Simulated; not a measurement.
What a trial cell of Si₃N relaxes into

Method: DFT PBE, scalar-relativistic, plane waves, PAW. Cutoff 420 eV, Γ-centred k mesh, Gaussian smearing, no spin polarisation in the final step.

The start puts Si₃N on the anti-BiF3 (D0_3) structure type (Fm-3m, No. 225), with N in place of Bi, Si in place of F, at a guessed volume.

```
Si N
1.0
     0.00000    3.09142    3.09142
     3.09142    0.00000    3.09142
     3.09142    3.09142    0.00000
Si N
3 1
Direct
  0.50000 0.50000 0.50000
  0.25000 0.25000 0.25000
  0.75000 0.75000 0.75000
  0.00000 0.00000 0.00000
```

Cell and atoms relax at zero pressure; the relaxation can't lower the symmetry of the start. After a coarse first stage the cell is made exact in the group found at 0.06 Å.

Formation energies are uncorrected and refer to the elements' standard structures at the same level (N₂ as a molecule).

(1) What does it relax into?

(2) What are its volume, energy, density and gap?

Results:

(1) It keeps Fm-3m (No. 225). The result has the BiF3 (D0_3) structure. Conventional cell: a = 5.831 Å. Si on Wyckoff site b (1 atom of the primitive cell) has 8 Si at 2.52 Å and 6 N at 2.92 Å; around Si on Wyckoff site c (2 atoms of the primitive cell) lie 4 N at 2.52 Å, 4 Si at 2.52 Å and 6 Si at 2.92 Å; around N lie 8 Si at 2.52 Å and 6 Si at 2.92 Å.

```xyz
4
Lattice="0.0000 2.9153 2.9153 2.9153 0.0000 2.9153 2.9153 2.9153 0.0000" Properties=species:S:1:pos:R:3 pbc="T T T"
Si    2.9153    2.9153    2.9153
Si    1.4577    1.4577    1.4577
Si    4.3730    4.3730    4.3730
N     0.0000    0.0000    0.0000
```

(2) The volume per atom is 12.39 Å³, the density is 3.29 g/cm³ and the energy over the elements is 1.15 eV/atom. The gap on the 14×14×14 mesh is 0 eV (a metal).

The final run used a 14×14×14 mesh on its 4-atom cell and 0.10 eV smearing. The k mesh leaves about 4 meV/atom of noise in metals. Symmetry constrained the relaxation, so the result can be a saddle point. The steps took roughly 23 core-seconds in all.

Cost: 3 runs of about 0.39 core-minutes in all, on Intel Xeon Platinum 8375C (Ice Lake) (shared hosts).